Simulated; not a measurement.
# IrO2 at a changed volume — Ir-193 nuclear quadrupole resonance

Cell: an entry of the Crystallography Open Database (COD), relaxed with PBE at fixed cell and then changed (volume scaled by 0.98, ions relaxed).

```cif
data_IrO2
_symmetry_space_group_name_H-M 'P4_2/mnm'
_symmetry_Int_Tables_number 136
_cell_length_a 4.4688
_cell_length_b 4.4688
_cell_length_c 3.1249
_cell_angle_alpha 90.000
_cell_angle_beta 90.000
_cell_angle_gamma 90.000
loop_
_atom_site_label
_atom_site_type_symbol
_atom_site_symmetry_multiplicity
_atom_site_Wyckoff_symbol
_atom_site_fract_x
_atom_site_fract_y
_atom_site_fract_z
Ir Ir 2 a 0.0000 0.0000 0.0000
O O 4 f 0.3078 0.3078 0.0000
```

One atom of each set is listed.

The numbers come from a DFT calculation (PBE, plane waves and PAW, scalar-relativistic, collinear spin, 420 eV cutoff, Γ-centred 10×10×15 k-points, Fermi–Dirac smearing 0.05 eV). Start moments as typed (μB): 1 on each Ir, none on the rest.

Ir-193: I = 3/2, Q = 751.0 mb (year-2017 value). Static lattice, zero field.

(1) Predict the zero-field Ir-193 lines of each site.

(2) And for 191Ir (I = 3/2, Q = 816.0 mb) on Ir?

Answers

(1) For I = 3/2 there is one line, ν = (|C_Q|/2)(1 + η²/3)^½.

| site | atoms | V_zz (10²¹ V/m²) | C_Q (MHz) | η | line frequencies (MHz) |
| --- | --- | --- | --- | --- | --- |
| Ir | 2 | -13.24 | -240 | 0.65 | 128.3 |

(2) C_Q scales with Q to -261 MHz, with lines at 139.4 MHz.

The run finds no gap above 0.1 eV (a metal, or nearly one), so the gradients can move by 10 % or more with the k-mesh. Spin–orbit coupling is left out, which by the program's warning shifts gradients at and beside heavy atoms such as Ir by some per cent, and by up to a factor of two. Semilocal functionals can leave a metal where correlation in the d or f shell opens a gap in the real compound, and that would change the values at and beside Ir. At this changed cell the PBE pressure is 14 GPa. The start moments die out, and the run ends without spin.

The relaxation (2 steps) took 40 s of wall time (39 s of CPU time) and 0.96 GiB at its peak, on 1 thread of Intel Xeon 6975P-C (Granite Rapids) (x86_64; 16 cores open to the job, memory cap 3.0 GiB, no GPU), a shared host with a load of 0.1 a core.
